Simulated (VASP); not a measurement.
The system is Ni5C2, a slab with vacuum.

```xyz
7
Lattice="2.4920 0.0000 0.0000 -1.2460 2.1581 0.0000 0.0000 0.0000 24.9360" Properties=species:S:1:pos:R:3 pbc="T T T"
Ni    0.0000    0.0000    6.5000
Ni    0.0000    1.4388    8.5340
Ni    1.2460    0.7194   10.5680
Ni    0.0000    0.0000   12.6020
Ni    0.0000    1.4388   14.6360
C     0.0000    1.4388   18.4360
C     1.2460    0.7194   18.4360
```

The cell was built by a generator and needn't be a form met in nature.

Base run:

```yaml
Program: VASP 6.6.1
Functional: vdW-DF2
Potentials_or_basis: VASP PAW PBE potentials, release 64 (Ni, C)
Cutoff: 520 eV
k_mesh: 12 × 12 × 1
Occupations: fermi-dirac, width 0.05 eV
Spin: collinear spin, ferromagnetic start
Starting_moments: "[1.0, 1.0, 1.0, 1.0, 1.0, 0.0, 0.0] μB"
```

Its results: band gap on the k mesh none (metal or under the smearing width); net moment 3.14 μB per cell; site moments Ni +0.64, +0.65, +0.63; C -0.00, +0.00 μB; largest force 0.347 eV/Å.

Q: The run is repeated on the same cell with these changes: functional from vdW-DF2 to rev-vdW-DF2. What comes out?

A: Band gap on the k mesh none (metal or under the smearing width); net moment 3.29 μB per cell; site moments Ni +0.67, +0.68, +0.66; C -0.00, +0.00 μB; largest force 0.307 eV/Å.

Caveats: the PAW data sets were made with another functional, which shifts forces and pressure a little.

Not every run made on this cell is shown here.

Wall time of the runs with 7 atoms in the input: rev-vdW-DF2 single point, 23 min; vdW-DF2 single point, 23 min. They ran on one MPI rank of Intel Xeon Platinum 8259CL (Skylake/Cascade Lake). Launch command: `mpirun -np 1 vasp_std > vasp.out`. This isn't a like-for-like benchmark. The hosts were shared, so the times are rough.
